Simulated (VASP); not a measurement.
A run of VASP 6.6.1 is set up as follows.

File INCAR:

```
SYSTEM = ZrH
PREC = Accurate
ENCUT = 520
EDIFF = 1E-7
ISMEAR = 0
SIGMA = 0.1
LREAL = Auto
LASPH = .TRUE.
NELM = 100
ALGO = Fast
ISIF = 2
LWAVE = .FALSE.
LCHARG = .FALSE.
GGA = PE
IBRION = 6
NFREE = 2
POTIM = 0.015
NSW = 1
LPHON_DISPERSION = .TRUE.
PHON_NWRITE = -3
```

File KPOINTS:

```
regular mesh
0
G
  4 4 3
  0 0 0
```

POSCAR

```
ZrH
1.0
    4.5485200000     -4.6137800000      0.0000000000
    4.5485200000      4.6137800000      0.0000000000
    0.0000000000      0.0000000000     10.0020800000
Zr H
16 16
Direct
    0.2500000000      0.0000000000      0.0000000000
    0.2500000000      0.0000000000      0.5000000000
    0.2500000000      0.5000000000      0.0000000000
    0.2500000000      0.5000000000      0.5000000000
    0.7500000000      0.0000000000      0.0000000000
    0.7500000000      0.0000000000      0.5000000000
    0.7500000000      0.5000000000      0.0000000000
    0.7500000000      0.5000000000      0.5000000000
    0.0000000000      0.2500000000      0.2500000000
    0.0000000000      0.2500000000      0.7500000000
    0.0000000000      0.7500000000      0.2500000000
    0.0000000000      0.7500000000      0.7500000000
    0.5000000000      0.2500000000      0.2500000000
    0.5000000000      0.2500000000      0.7500000000
    0.5000000000      0.7500000000      0.2500000000
    0.5000000000      0.7500000000      0.7500000000
    0.0000000000      0.0000000000      0.1250000000
    0.0000000000      0.0000000000      0.6250000000
    0.0000000000      0.5000000000      0.1250000000
    0.0000000000      0.5000000000      0.6250000000
    0.5000000000      0.0000000000      0.1250000000
    0.5000000000      0.0000000000      0.6250000000
    0.5000000000      0.5000000000      0.1250000000
    0.5000000000      0.5000000000      0.6250000000
    0.0000000000      0.0000000000      0.3750000000
    0.0000000000      0.0000000000      0.8750000000
    0.0000000000      0.5000000000      0.3750000000
    0.0000000000      0.5000000000      0.8750000000
    0.5000000000      0.0000000000      0.3750000000
    0.5000000000      0.0000000000      0.8750000000
    0.5000000000      0.5000000000      0.3750000000
    0.5000000000      0.5000000000      0.8750000000
```

The input QPOINTS:

```
path GXSRAZGYX1A1TY,ZT
8
line-mode
reciprocal
 0.0000000000  0.0000000000  0.0000000000  G
 0.4929777252  0.4929777252  0.0000000000  X

 0.4929777252  0.4929777252  0.0000000000  X
 0.0000000000  0.5000000000  0.0000000000  S

 0.0000000000  0.5000000000  0.0000000000  S
 0.0000000000  0.5000000000  0.5000000000  R

 0.0000000000  0.5000000000  0.5000000000  R
 0.4929777252  0.4929777252  0.5000000000  A

 0.4929777252  0.4929777252  0.5000000000  A
 0.0000000000  0.0000000000  0.5000000000  Z

 0.0000000000  0.0000000000  0.5000000000  Z
 0.0000000000  0.0000000000  0.0000000000  G

 0.0000000000  0.0000000000  0.0000000000  G
-0.5000000000  0.5000000000  0.0000000000  Y

-0.5000000000  0.5000000000  0.0000000000  Y
-0.4929777252  0.5070222748  0.0000000000  X1

-0.4929777252  0.5070222748  0.0000000000  X1
-0.4929777252  0.5070222748  0.5000000000  A1

-0.4929777252  0.5070222748  0.5000000000  A1
-0.5000000000  0.5000000000  0.5000000000  T

-0.5000000000  0.5000000000  0.5000000000  T
-0.5000000000  0.5000000000  0.0000000000  Y

 0.0000000000  0.0000000000  0.5000000000  Z
-0.5000000000  0.5000000000  0.5000000000  T
```

Potentials or basis: VASP PAW PBE potentials, release 64 (Zr_sv, H).

The run is started by

```sh
$ cat potpaw_PBE.64/Zr_sv/POTCAR potpaw_PBE.64/H/POTCAR > POTCAR
$ mpirun -np 8 vasp_std > vasp.out
```

Task: What does it give for the highest phonon frequency, LO-TO splitting left out?

Result: 1311 cm⁻¹.

Phonon frequencies at the corners of the path (cm⁻¹, interpolated; i marks imaginary ones):
```tsv
point	frequencies
Γ	0 0 0 138 142 171 1157 1169 1202 1229 1248 1311
X	126 127 150 166 196 269 1155 1170 1233 1241 1259 1286
S	65 81 113 147 152 219 1154 1164 1231 1245 1248 1281
R	83 96 109 141 162 243 1142 1163 1216 1244 1262 1311
A	140 140 144 144 232 232 1149 1149 1259 1259 1270 1270
Z	80 80 99 99 162 162 1154 1154 1242 1242 1270 1270
Y	126 127 150 166 197 269 1155 1170 1233 1241 1259 1286
X1	126 127 150 166 196 269 1155 1170 1233 1241 1259 1286
A1	140 140 144 144 232 232 1149 1149 1259 1259 1270 1270
T	140 140 144 144 232 232 1149 1149 1259 1259 1270 1270
```

Time and hardware: the VASP run behind this took 33 min on 8 MPI ranks of Intel Xeon 6975P-C (Granite Rapids). The host was shared with other jobs.
